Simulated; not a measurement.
A set of 12 reactions (ligand exchange), with CCSD(T)/CBS values in kJ/mol:

| reaction | ΔE |
| --- | --- |
| `C[O][SnH2][OH]` + CH₃SH → `C[O][SnH2][S]C` + H₂O | -42.3 |
| `CO[SiH](Br)O[SiH3]` + H–F → `CO[SiH](F)O[SiH3]` + HBr | -50.8 |
| `C[B](F)[SnH3]` + NH₃ → `CB(N)F` + `[SnH4]` | -134.9 |
| `N[SiH2]O[Si](N)(Cl)Cl` + `C=N` → `C=N[SiH2]N` + `N[Si](O)(Cl)Cl` | 85.7 |
| `N[Si@H](F)[Si@@H](N)F` + CH₃OH → `CO[Si@@H](N)[Si@H](N)F` + H–F | 39.8 |
| `F[CH2][SnH2][SiH3]` + `N[SiH3]` → `[SiH3][NH][SnH2][SiH3]` + `CF` | -44.4 |
| `OCCO[SiH3]` + `S[SiH2]Cl` → `[SiH3]S[SiH2]Cl` + `OCCO` | 25.1 |
| `O[SiH](O)O[SiH](O)F` + H₂Se → `O[SiH](F)[SeH]` + `O[SiH](O)O` | 73.1 |
| `C=[CH][Al]([CH3])[CH3]` + `OB(O)O` → `[CH3][Al]([CH3])[O]B(O)O` + `C=C` | -144.5 |
| `[OH][GeH]([F])[CH2]Cl` + NH₃ → `[NH2][GeH]([OH])[F]` + `CCl` | -39.2 |
| `C[SiH](C)[SiH2]Cl` + `C[SiH](N)Cl` → `C[SiH](Cl)N[SiH2]Cl` + `C[SiH2]C` | -70.5 |
| `C[CH2][Mg][OH]` + NH₃ → `C[CH2][Mg][NH2]` + H₂O | 65.9 |

Isolated molecules relaxed with PBE0-D4/def2-TZVP; ΔE leaves out vibrations. CCSD(T)/CBS is the MP2 limit (def2-TZVPP, def2-QZVPP) plus CCSD(T) − MP2 in def2-TZVPP, frozen cores. This one scheme is used for every species. DFT in def2-TZVPP. def2 core potentials past Kr. For Br, Ge, Mg, Se, Sn outer-core shells are correlated without core-valence functions, which leaves a few kJ/mol of doubt a bond. Scalar relativity is left out up to krypton. One conformer a species, not always the lowest.

**Question.** Give the mean, mean absolute and largest difference (level minus CCSD(T)/CBS, kJ/mol) for: r2SCAN-D4, PBE0-D4, ωB97X-V, ωB97M-V, B2PLYP, PBE, PBE0, MP2/def2-TZVPP, CCSD/def2-TZVPP, CCSD(T)/def2-TZVPP, HF/def2-QZVPP, MP2/def2-QZVPP, MP2/CBS(def2), CCSD/CBS(def2). (An estimate is asked.)

**Answer.** The program gave:
```csv
level,mean,mean absolute,largest
r2SCAN-D4,0.0,4.2,-9.4
PBE0-D4,0.0,5.8,14.0
ωB97X-V,0.6,3.9,-9.2
ωB97M-V,-0.2,3.4,-10.8
B2PLYP,0.1,6.1,-11.9
PBE,1.6,9.2,22.0
PBE0,0.4,7.2,15.3
MP2/def2-TZVPP,-1.8,2.2,-7.5
CCSD/def2-TZVPP,0.0,4.7,-10.5
CCSD(T)/def2-TZVPP,-0.3,2.8,-7.1
HF/def2-QZVPP,-0.4,16.1,-26.6
MP2/def2-QZVPP,-1.6,2.6,-7.2
MP2/CBS(def2),-1.5,3.2,8.1
CCSD/CBS(def2),0.2,2.2,-3.6
```

The largest T1 diagnostic in the set is 0.014, for `C[B](F)[SnH3]` (customary mark 0.02).

CCSD(T)/CBS is a level of theory with its own doubt, and the functionals carry their triple-zeta basis error, so these figures describe this set and don't rank the functionals.

Wall times of runs on species here (2 to 16 atoms): PBE0-D4/def2-TZVPP single point (44 runs), 0.15 to 14 s each on 2 to 4 threads, plus one NVIDIA H100 GPU for 10 of the runs; wB97X-V/def2-TZVPP single point (44 runs), 0.4 to 14 s each on 2 to 4 threads, plus one NVIDIA H100 GPU for 10 of the runs; CCSD(T)/def2-QZVPP single point (16 runs), 0.75 to 87 s each on 2 to 4 threads, plus one NVIDIA H100 GPU for 5 of the runs; PBE0-D4/def2-TZVP vibrational analysis (25 runs), 0.8 s to 3.7 min each on 2 to 4 threads, plus one NVIDIA H100 GPU for 2 of the runs. They ran on various AMD EPYC, Arm Neoverse and Intel Xeon processors (where recorded). Some hosts and some GPUs were shared, so the times are rough. The program was a development build.
